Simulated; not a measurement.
The calculation used DFT PBE, scalar-relativistic, plane waves, PAW. Settings: cutoff 420 eV, Γ-centred meshes spaced at most about 0.3 Å⁻¹, and about 0.25 Å⁻¹ or finer for metals (2π included), Gaussian smearing. No spin polarisation.

Each guess is relaxed in cell and atoms at zero pressure, on a coarse mesh first where it starts far from rest and then on a converged one. The steps can't lower the symmetry of the start, but it can rise. Energies are static (0 K, no zero-point motion).

Two unrelaxed guesses for SiSn₅:

A.

```
Si Sn
1.0
     6.32153    0.00000    0.00000
    -3.16077    5.47461    0.00000
     0.00000    0.00000    4.86303
Si Sn
1 5
Direct
  0.00000 0.00000 0.50000
  0.33333 0.66667 0.50000
  0.66667 0.33333 0.50000
  0.50000 0.00000 0.50000
  0.00000 0.50000 0.50000
  0.50000 0.50000 0.50000
```

B.

```
Si Sn
1.0
     0.00000    4.33122    4.33122
     4.33122    0.00000    4.33122
     4.33122    4.33122    0.00000
Si Sn
1 5
Direct
  0.00000 0.00000 0.00000
  0.25000 0.25000 0.25000
  0.12616 0.62461 0.62461
  0.62461 0.62461 0.62461
  0.62461 0.62461 0.12616
  0.62461 0.12616 0.62461
```

Task: Where do they end, and which end is lower?

Result: B ends lower, by 0.37 eV/atom. A: P6/mmm at 28.0 Å³/atom → P6/mmm at 43.8 Å³/atom; B: F-43m at 27.1 Å³/atom → F-43m at 28.0 Å³/atom. Counting Sn atoms around Si (those within 1.25 times the shortest such distance or 1.15 times the sum of covalent radii; a plus sign parts nearer from farther groups; the shortest distance is added where it is long for a bond), the end of A has Si 6+18 from 5.1 Å and the end of B has Si 16 from 3.6 Å. End of A. Conventional cell: a = 10.222 Å, c = 2.904 Å. Si has 2 Si at 2.90 Å; Sn on a site of symmetry -6m2 is surrounded by 5 Sn at 2.90–2.95 Å; Sn on a site of symmetry mmm has 4 Sn at 2.90–2.95 Å. End of B. Conventional cell: a = 8.757 Å. Si has 16 Sn at 3.63–3.79 Å (long contacts); around Sn on a site of symmetry -43m lie 12 Sn at 3.63 Å and 4 Si at 3.79 Å; Sn on a site of symmetry 3m has 6 Sn at 3.09–3.10 Å, 3 Si at 3.63 Å and 3 Sn at 3.63 Å.

Ends held by symmetry can be saddle points. Neither end is the lowest form computed: that has Si and Sn ordered on diamond sites, space group P-3m1 (No. 164) and lies 0.34 eV/atom below the better end. Even the lowest of the cells shown lies +0.46 eV/atom against the elements. Some types were kept out of the candidates beforehand, so the set may lack a known form.
